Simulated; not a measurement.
# SrGeO3: the cell at several levels of theory

The task here is to estimate one member of a computed series from the others.

Code: an electronic-structure code. PAW datasets, plane waves, zero pressure. Simulation only: spin-unpolarised, and no claim that this is the phase found in nature.

**The system as given**

This is the cell as the run starts from it, not yet at rest; its lengths are not the crystal's.

Space group Pm-3m (No. 221), cubic; conventional cell a = 3.594 Å, 9.28 Å³ an atom. Near Sr stand 12 O at 2.54 Å; near Ge stand 6 O at 1.80 Å; near O stand 2 Ge at 1.80 Å and 4 Sr at 2.54 Å.

Structure file:

```xyz
5
Lattice="3.5938 0.0000 0.0000 0.0000 3.5938 0.0000 0.0000 0.0000 3.5938" Properties=species:S:1:pos:R:3 pbc="T T T"
Sr    0.0000    0.0000    0.0000
Ge    1.7969    1.7969    1.7969
O     1.7969    1.7969    0.0000
O     1.7969    0.0000    1.7969
O     0.0000    1.7969    1.7969
```

The first run:

Contents of input.yaml:

```yaml
crystal:
  lattice:
    - [3.59383254, 0.0, 0.0]
    - [0.0, 3.59383254, 0.0]
    - [0.0, 0.0, 3.59383254]
  atoms:
    - { symbol: Sr, position: [0.0, 0.0, 0.0] }
    - { symbol: Ge, position: [0.5, 0.5, 0.5] }
    - { symbol: O, position: [0.5, 0.5, 0.0] }
    - { symbol: O, position: [0.5, 0.0, 0.5] }
    - { symbol: O, position: [0.0, 0.5, 0.5] }
kpoints:
  mp_grid: { grid: [6, 6, 6] }
hamiltonian:
  xc: pbe
scf:
  occupations: { method: fermi_dirac, width: 0.02 }
relax:
  f_tol: 0.005
  cell: {}
```

Started as:

```bash
$ dft run input.yaml --threads 2 --pin off --max-ram 20275MiB --backend cpu --events-out ev --progress --plain --runs-dir out
```

Among the steps run: Relaxation with PBE; Relaxation with r2SCAN; Relaxing with PBEsol; LDA: cell and atoms.

One of the session's tables, all rows but one given; the rest of the session is left out.

```
 level  a (Å)  volume (Å³/atom)
   PBE  3.856            11.464
r2SCAN      ?                 ?
PBEsol  3.803            11.003
   LDA  3.763            10.660
```

Q: Estimate the row for r2SCAN from the others.

As computed: a (Å): 3.803; volume (Å³/atom): 10.999.

What this shows: From the start to the first minimum the volume moved by +23.5 %. LDA gives the smallest cell and PBE the largest; they differ by 7.5 % in volume, a mean of 2.5 % in length.

Wall times with 5 atoms in the input: LDA relaxation, 3.8 s; PBEsol relaxation, 4.2 s; PBE relaxation, 5.3 s; r2SCAN relaxation, 6.6 s. They ran on 2 threads of AMD EPYC 7R13 (Zen 3). This isn't a like-for-like benchmark. The hosts were shared, so the times are rough. The program was a development build.
